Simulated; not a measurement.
CdI2 in the CdCl2-type structure was relaxed with 3 functionals, cell and atoms free, the symmetry of the start kept (meshes: PBE-D3(BJ) 6×6×6, r2SCAN+rVV10 6×6×6, PBE-D4 6×6×6). Values at 0 K without nuclear motion; spin polarisation is off, and the phase may be a hypothetical one.

The PBE-D4 result:
```
CELL_PARAMETERS angstrom
2.12112 1.22463 6.83861
-2.12112 1.22463 6.83861
0.00000 -2.44925 6.83861
ATOMIC_POSITIONS crystal
Cd 0.00000 0.00000 0.00000
I 0.24909 0.24909 0.24909
I 0.75091 0.75091 0.75091
```

It is trigonal, R-3m (No. 166); conventional cell a = 4.242 Å, c = 20.516 Å, 35.53 Å³ an atom. Cd has 6 I at 3.00 Å; I has 3 Cd at 3.00 Å.

(1) What lattice does PBE-D3(BJ) give?

(2) What lattice does r2SCAN+rVV10 give?

Answers

(1) a = 4.247 Å, c = 20.529 Å; the volume differs by +0.3 % from PBE-D4's. Cd is surrounded by 6 I at 3.00 Å; I is surrounded by 3 Cd at 3.00 Å.

(2) a = 4.251 Å, c = 20.679 Å; the volume differs by +1.2 % from PBE-D4's. Around Cd lie 6 I at 2.99 Å; around I lie 3 Cd at 2.99 Å.

Wall-clock times with 3 atoms in the input: PBE band structure, 11 s; PBE-D4 relaxation, 11 s; PBE-D3(BJ) relaxation, 17 s; r2SCAN+rVV10 relaxation, 73 s. They ran on 2 threads of Intel Xeon at 2.7 GHz. Each time covers all that its run computed. The hosts were shared, so the times are rough. The program was a development build.
